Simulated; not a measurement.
Energy ranking of NaSi2P3 structures

Theory: DFT PBE, scalar-relativistic, plane waves, PAW. All cells share a 420 eV cutoff and Γ-centred k meshes spaced at most about 0.3 Å⁻¹ (about 0.25 or finer for metals, 2π included). No spin polarisation.

Energies over the elements count from the elements' standard structures at the same level, with no fitted energy shifts. The references include black phosphorus.

These are static total energies at zero pressure. Only the structures computed here compete, so a lower one can exist. The zero gap of I-4m2, P-3m1, Immm may come from the functional, which often closes small gaps. The reference form of P is held partly by dispersion forces, which this level lacks.

Invented guesses were relaxed alike, and ends that match in structure were merged. ΔE counts from the first row. Coordination counts P atoms around Na and Si (those within 1.25 times the shortest such distance or 1.15 times the sum of covalent radii; a plus sign parts nearer from farther groups).

| # | reached from | type and space group | atoms | Å³/atom | coordination | ΔE (meV/atom) | gap on mesh (eV) |
| --- | --- | --- | --- | --- | --- | --- | --- |
| 1 | In2GaAs3 type (I-4m2) | I-4m2 (No. 119) | 6 | 21.6 | Na 4, Si 4 | 0 | 0.00 |
| 2 | NaLa2Se3 type (P-3m1) | P-3m1 (No. 164) | 6 | 17.5 | Na 6, Si 3+3 | 24 | 0.00 |
| 3 | Mn2NiO3 type (Immm) | Immm (No. 71) | 6 | 17.2 | Na 2+4, Si 4+2 | 167 | 0.00 |

The lowest: Space group I-4m2 (No. 119), tetragonal, a = 3.662 Å, c = 19.342 Å. Na has 4 P at 2.82 Å; Si is surrounded by 4 P at 2.22–2.33 Å; around P on a site of symmetry -4m2 lie 4 Si at 2.33 Å; P on a site of symmetry 2mm has 2 Si at 2.22 Å and 2 Na at 2.82 Å. Its energy over the elements is −0.17 eV/atom. Whether it is stable depends on the other phases of the system, which aren't compared here. An observed structure of this formula, if there is one, may be missing.

```cif
data_structure
_symmetry_space_group_name_H-M 'I-4m2'
_symmetry_Int_Tables_number 119
_cell_length_a 3.6620
_cell_length_b 3.6620
_cell_length_c 19.3424
_cell_angle_alpha 90.000
_cell_angle_beta 90.000
_cell_angle_gamma 90.000
_cell_volume 259.39
loop_
_atom_site_label
_atom_site_type_symbol
_atom_site_symmetry_multiplicity
_atom_site_Wyckoff_symbol
_atom_site_fract_x
_atom_site_fract_y
_atom_site_fract_z
_atom_site_occupancy
Na1 Na 2 a 0.00000 0.00000 0.00000 1
Si1 Si 4 e 0.00000 0.00000 0.32418 1
P1 P 2 d 0.50000 0.00000 0.25000 1
P2 P 4 f 0.00000 0.50000 0.11085 1
```

The second: Space group P-3m1 (No. 164), trigonal, a = 3.484 Å, c = 9.994 Å. Na is surrounded by 6 P at 3.00 Å; Si has 3 P at 2.33 Å and 3 P at 2.56 Å; P on a site of symmetry 3m is surrounded by 3 Si at 2.33 Å and 3 Na at 3.00 Å; P on a site of symmetry -3m has 6 Si at 2.56 Å. Counting P atoms around Na and Si, the first has Na 4, Si 4 and the second has Na 6, Si 3+3. Cells relaxed within their symmetry can be saddle points.

```cif
data_structure
_symmetry_space_group_name_H-M 'P-3m1'
_symmetry_Int_Tables_number 164
_cell_length_a 3.4839
_cell_length_b 3.4839
_cell_length_c 9.9938
_cell_angle_alpha 90.000
_cell_angle_beta 90.000
_cell_angle_gamma 120.000
_cell_volume 105.05
loop_
_atom_site_label
_atom_site_type_symbol
_atom_site_symmetry_multiplicity
_atom_site_Wyckoff_symbol
_atom_site_fract_x
_atom_site_fract_y
_atom_site_fract_z
_atom_site_occupancy
Na1 Na 1 a 0.00000 0.00000 0.00000 1
Si1 Si 2 d 0.33333 0.66667 0.65925 1
P1 P 2 d 0.33333 0.66667 0.22267 1
P2 P 1 b 0.00000 0.00000 0.50000 1
```

Some types were kept out of the candidates beforehand, so the set may lack a known form.
